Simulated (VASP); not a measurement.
VASP inputs for MgZnO2 (ordered alloy on rocksalt lattice)

INCAR

```
ENCUT = 520
GGA = PS
LWAVE = .FALSE.
ISIF = 2
LCHARG = .FALSE.
NSW = 0
SIGMA = 0.01
IBRION = -1
EDIFF = 1E-7
NBANDS = 21
LREAL = .FALSE.
PREC = Accurate
ISMEAR = 0
NELM = 120
LASPH = .TRUE.
```

KPOINTS

```
KPOINTS created by Atomic Simulation Environment
0
Gamma
10 10 10
0 0 0
```

KPOINTS_OPT

```
special points
9
Reciprocal
0.0000000000 0.0000000000 0.0000000000 1
0.5000000000 0.0000000000 0.0000000000 1
0.5000000000 0.1877154347 -0.1877154347 1
0.8122845653 0.5000000000 0.1877154347 1
0.5000000000 0.5000000000 0.5000000000 1
0.3438577173 0.0000000000 -0.3438577173 1
0.6561422827 0.3438577173 0.0000000000 1
0.5000000000 0.5000000000 0.0000000000 1
0.6561422827 0.6561422827 0.1877154347 1
```

POSCAR

```
Mg Zn O
 1.0000000000000000
     1.5003450393742246    0.8662246123435662    4.8749655302334345
    -1.5003450393742246    0.8662246123435662    4.8749655302334345
     0.0000000000000000   -1.7324492247365180    4.8749655302246593
 Mg  Zn  O
   1   1   2
Cartesian
  1.5003450393742246  0.8662246123435662  4.8749655302334345
 -0.0000000000000000 -0.0000000000246928  7.3124482953457628
 -0.0000000000000000 -0.0000000000124577  3.6891902134873131
  0.0000000000000000 -0.0000000000369277 10.9357063772042107
```

VASP ran with the recommended PBE PAW datasets (26 valence electrons in the cell).

Task: Predict the results.

Result: gap between bands v and c 2.57 eV; least direct gap 2.90 eV; pressure 0.7 GPa; largest force 0.04 eV/Å.

Band v is the last that the valence electrons fill when counted band by band, and c is the next. Levels in eV from the top of v:

```
point    v−1      v     c   c+1
    Γ  -0.33  -0.33  2.57  6.43
    L  -1.20  -0.63  7.14  8.06
   B1  -0.95  -0.74  7.55  9.14
    B  -0.95  -0.74  7.55  9.14
    Z   0.00   0.00  4.90  5.77
    X  -0.95  -0.77  7.63  9.17
    Q  -0.95  -0.77  7.63  9.17
    F  -0.24  -0.15  6.26  6.41
```

Cost: the PBEsol single point behind this (4 atoms in its input) took 3.5 min of wall time on one MPI rank of Intel Xeon Platinum 8488C. Command: `mpirun -np 1 vasp_std`. The host was shared, so the time is rough.
